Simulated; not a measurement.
# Ti started on a Hf site in monoclinic HfO2, 96 atoms, charge 0

Method: DFT, PBEsol, PAW, plane waves.

Command:

```sh
dft run in.yaml --threads 8 --pin off --max-ram 118750MiB --runs-dir r --events-out ev --progress --plain --backend cuda --devices 0,
```

The input less its lattice and atoms:

```yaml
crystal:
  symmetry: { detect: false }
kpoints:
  mp_grid: { grid: [1, 1, 1], shift: [0.25, 0.25, 0.25] }
hamiltonian:
  xc: pbesol
scf:
  occupations: { method: fermi_dirac, width: 0.01 }
relax:
  f_tol: 0.03
  max_steps: 80
  escape_saddle: false
  adjacent_minimum: "off"
output:
  forces: true
  eigenvalues: true
  populations: true
```

Start:

```
Hf Ti O
1.0
    10.19203    0.00000   -0.02812
     0.00000   10.35305    0.00000
    -1.73065    0.00000   10.39827
Hf Ti O
31 1 64
Direct
  0.13946 0.02493 0.10295
  0.13594 0.02316 0.60123
  0.13887 0.52357 0.10595
  0.14308 0.52175 0.60365
  0.63905 0.02039 0.10519
  0.63870 0.02269 0.60455
  0.63881 0.52317 0.10283
  0.36144 0.27049 0.14781
  0.36304 0.27294 0.64762
  0.36342 0.77018 0.14846
  0.36228 0.76677 0.64570
  0.86100 0.27130 0.14267
  0.86592 0.27349 0.64797
  0.86341 0.77379 0.14535
  0.86242 0.76826 0.64657
  0.36091 0.48117 0.39348
  0.36413 0.47813 0.89529
  0.36193 0.97944 0.39740
  0.36145 0.97910 0.89385
  0.86635 0.47922 0.39405
  0.86434 0.48086 0.89874
  0.85762 0.98228 0.39281
  0.86035 0.97820 0.89632
  0.13814 0.22688 0.35195
  0.13689 0.22963 0.85360
  0.13796 0.72437 0.35371
  0.13637 0.72839 0.85834
  0.64087 0.22375 0.35687
  0.63865 0.22804 0.85344
  0.64017 0.73045 0.35350
  0.63815 0.73256 0.85643
  0.63918 0.52175 0.60034
  0.03407 0.16745 0.17132
  0.03268 0.17301 0.66897
  0.03591 0.67107 0.17210
  0.03325 0.66563 0.67020
  0.53430 0.16911 0.17451
  0.53402 0.16678 0.67274
  0.53274 0.66899 0.17037
  0.53598 0.66984 0.67039
  0.46520 0.41686 0.07841
  0.46151 0.42410 0.57937
  0.46120 0.91670 0.08052
  0.46305 0.91958 0.58144
  0.96575 0.41941 0.08001
  0.96755 0.41676 0.58184
  0.96478 0.91658 0.07950
  0.96317 0.91630 0.57725
  0.46681 0.32946 0.33255
  0.46463 0.32968 0.82975
  0.46117 0.83408 0.32786
  0.46020 0.82967 0.82904
  0.96029 0.33301 0.33011
  0.96161 0.33503 0.82968
  0.96641 0.82921 0.32861
  0.96433 0.83232 0.82863
  0.03548 0.08301 0.41960
  0.03777 0.07935 0.92203
  0.03485 0.58137 0.41997
  0.03627 0.58327 0.92047
  0.53436 0.08286 0.42324
  0.53396 0.08352 0.91877
  0.53580 0.58094 0.41986
  0.53144 0.58164 0.92001
  0.22487 0.37532 0.24181
  0.22710 0.38004 0.73859
  0.22453 0.87483 0.24043
  0.22383 0.87879 0.74043
  0.72284 0.38198 0.23970
  0.72697 0.38179 0.73905
  0.72423 0.87680 0.23954
  0.72533 0.87985 0.74196
  0.27454 0.13032 0.00624
  0.27684 0.12742 0.50927
  0.27621 0.62830 0.01451
  0.28047 0.62932 0.51016
  0.77714 0.12889 0.00966
  0.77655 0.13101 0.51410
  0.77667 0.62669 0.01302
  0.77670 0.62522 0.51056
  0.27526 0.12237 0.25919
  0.27447 0.11979 0.75374
  0.27364 0.61932 0.25883
  0.27936 0.62167 0.76463
  0.77577 0.12023 0.25971
  0.77706 0.12181 0.76170
  0.77566 0.62255 0.26137
  0.77515 0.62418 0.75898
  0.22167 0.37257 0.49473
  0.22165 0.37586 0.99112
  0.22107 0.87151 0.48942
  0.22321 0.87135 0.98947
  0.72132 0.37016 0.48967
  0.72338 0.36944 0.99279
  0.72482 0.86882 0.48955
  0.72782 0.87224 0.99035
```

Steps:

| step | energy less the first (eV) | largest force component (eV/Å) |
| --- | --- | --- |
| start | 0.000 | 1.871 |
| 1 | -1.104 | 0.746 |
| 2 | -1.373 | 0.604 |
| 3 | -1.447 | 0.434 |
| 4 | -1.491 | 0.150 |
| 5 | -1.507 | 0.060 |
| 6 | -1.508 | 0.011 |

End:

```
Hf Ti O
1.0
    10.19203    0.00000   -0.02812
     0.00000   10.35305    0.00000
    -1.73065    0.00000   10.39827
Hf Ti O
31 1 64
Direct
  0.13881 0.02169 0.10398
  0.13709 0.02267 0.60436
  0.13791 0.52112 0.10411
  0.13836 0.52213 0.60437
  0.63899 0.02198 0.10442
  0.63899 0.02174 0.60417
  0.63844 0.52154 0.10479
  0.36123 0.27122 0.14568
  0.36294 0.27243 0.64636
  0.36181 0.77130 0.14646
  0.36115 0.77151 0.64529
  0.86202 0.27223 0.14597
  0.85766 0.27491 0.64465
  0.86171 0.77202 0.14669
  0.85975 0.76948 0.64628
  0.36378 0.47890 0.39691
  0.36115 0.47896 0.89629
  0.36138 0.97850 0.39616
  0.36228 0.97846 0.89524
  0.85934 0.47829 0.39819
  0.85959 0.47977 0.89378
  0.86173 0.97858 0.39640
  0.86119 0.97915 0.89577
  0.13880 0.22935 0.35430
  0.13695 0.22913 0.85298
  0.13856 0.72799 0.35458
  0.13805 0.72889 0.85441
  0.63905 0.22889 0.35489
  0.63852 0.22997 0.85353
  0.63908 0.72755 0.35684
  0.64028 0.72771 0.85472
  0.63028 0.52587 0.60405
  0.03592 0.16878 0.17115
  0.03383 0.16924 0.67049
  0.03570 0.66843 0.17123
  0.03538 0.66851 0.67115
  0.53500 0.16777 0.17089
  0.53501 0.16821 0.67037
  0.53445 0.66552 0.17449
  0.53771 0.66108 0.66844
  0.46460 0.41785 0.07900
  0.47291 0.42104 0.58174
  0.46562 0.91677 0.07810
  0.46600 0.91623 0.57881
  0.96398 0.41879 0.07863
  0.96601 0.41771 0.57917
  0.96439 0.91891 0.07944
  0.96424 0.91787 0.57967
  0.46484 0.33201 0.32944
  0.46434 0.33234 0.82912
  0.46474 0.83091 0.33013
  0.46603 0.83131 0.82648
  0.96499 0.33270 0.32974
  0.96192 0.33231 0.82851
  0.96519 0.83220 0.32937
  0.96403 0.83172 0.82969
  0.03578 0.08178 0.42065
  0.03521 0.08206 0.92073
  0.03476 0.58258 0.42205
  0.03513 0.58180 0.92043
  0.53536 0.08149 0.42098
  0.53589 0.08234 0.92036
  0.53842 0.58035 0.42766
  0.53472 0.58332 0.92204
  0.22385 0.37902 0.24011
  0.22379 0.37968 0.73980
  0.22414 0.87898 0.23986
  0.22463 0.87934 0.73947
  0.72364 0.37914 0.23958
  0.71958 0.38577 0.73511
  0.72356 0.87899 0.24050
  0.72317 0.87952 0.73994
  0.27644 0.12898 0.00944
  0.27657 0.12943 0.51041
  0.27598 0.62925 0.01055
  0.27737 0.62878 0.51058
  0.77637 0.12963 0.01021
  0.77618 0.12872 0.51026
  0.77616 0.62927 0.01111
  0.77177 0.62542 0.51451
  0.27644 0.12093 0.26017
  0.27638 0.12210 0.75973
  0.27707 0.62045 0.26118
  0.27681 0.62162 0.76028
  0.77662 0.12121 0.26038
  0.77566 0.12260 0.76006
  0.77642 0.62155 0.26222
  0.77517 0.62238 0.76020
  0.22845 0.37181 0.49112
  0.22308 0.37102 0.98968
  0.22409 0.87055 0.49050
  0.22408 0.87135 0.98963
  0.72307 0.37058 0.48955
  0.72334 0.37161 0.98879
  0.72423 0.86996 0.49043
  0.72390 0.87065 0.98998
```

The run converged.

Time: 14 s of wall time on one NVIDIA GB300 with 8 processor threads, on a host shared with other runs; peak host memory 2.3 GiB.

Question: How much energy did the relaxation gain, and which atom moved most?

Answer: 1.51 eV in 6 steps, from a start with small random displacements; atom 42 (O) moved 0.12 Å, the median atom 0.03 Å (drift of the whole cell removed).

The one k point has no symmetry partners, which can distort the end along one axis.
